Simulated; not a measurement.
A crystal relaxed with r2SCAN has space group R-3m:H (No. 166) and a = 2.908 Å, c = 14.407 Å.

```
atom  site       x       y       z
  Li    3a  0.0000  0.0000  0.0000
  Ga    3b  0.6667  0.3333  0.8333
  Xx    6c  0.3333  0.6667  0.9082
```

With r2SCAN the valence top lies at k = (-0.005, 0.177, -0.182) and the conduction bottom at Γ, 4.88 eV higher; the smallest vertical gap, at Γ, is 5.08 eV. With HSE06 the valence top lies at k = (-0.005, 0.177, -0.182) and the conduction bottom at Γ, 5.93 eV higher; the smallest vertical gap, at Γ, is 6.12 eV. With PBE the valence top lies at Γ–S₀ (0.50 of the way from Γ) and the conduction bottom at Γ, 4.16 eV higher; the smallest vertical gap, at Γ, is 4.36 eV. Meshes: r2SCAN 10×10×10, HSE06 8×8×8, PBE 10×10×10. r2SCAN's ε∞ is 3.6 along x and y, 3.1 along z.

Problem. Which element is Xx?
A. Se
B. Te
C. O
D. S

Solution. C. Xx is O: an ordered 4-atom cell of LiGaO2 on the rocksalt lattice (R-3m). Li is surrounded by 6 O at 2.14 Å; Ga is surrounded by 6 O at 2.00 Å; O is surrounded by 3 Ga at 2.00 Å and 3 Li at 2.14 Å.

Spin-unpolarised throughout. Whether this structure exists isn't addressed.

Where an edge lies off the special points, it is a point of the mesh or the k point where a search put PBE's edge or least direct gap, reused for the other functionals, whose own edges may lie a little apart; PBE's own value is read along its path and can be a few hundredths of an eV high.

Coordinates of k points refer to the reciprocal vectors of the primitive cell of the runs.

Run times: 8 timed runs behind this (inputs of 4 atoms) took 4.9 s to 7.5 min of wall time each (median 53 s), on 2 threads of Arm Neoverse N1. For example: PBE band structure, 5.5 s; r2SCAN single point, 13 s; r2SCAN relaxation, 48 s; PBE relaxation, 59 s; HSE06 single point, 7.5 min. The times give a sense of scale, and aren't a controlled comparison. The hosts were shared, and the program was a development build.
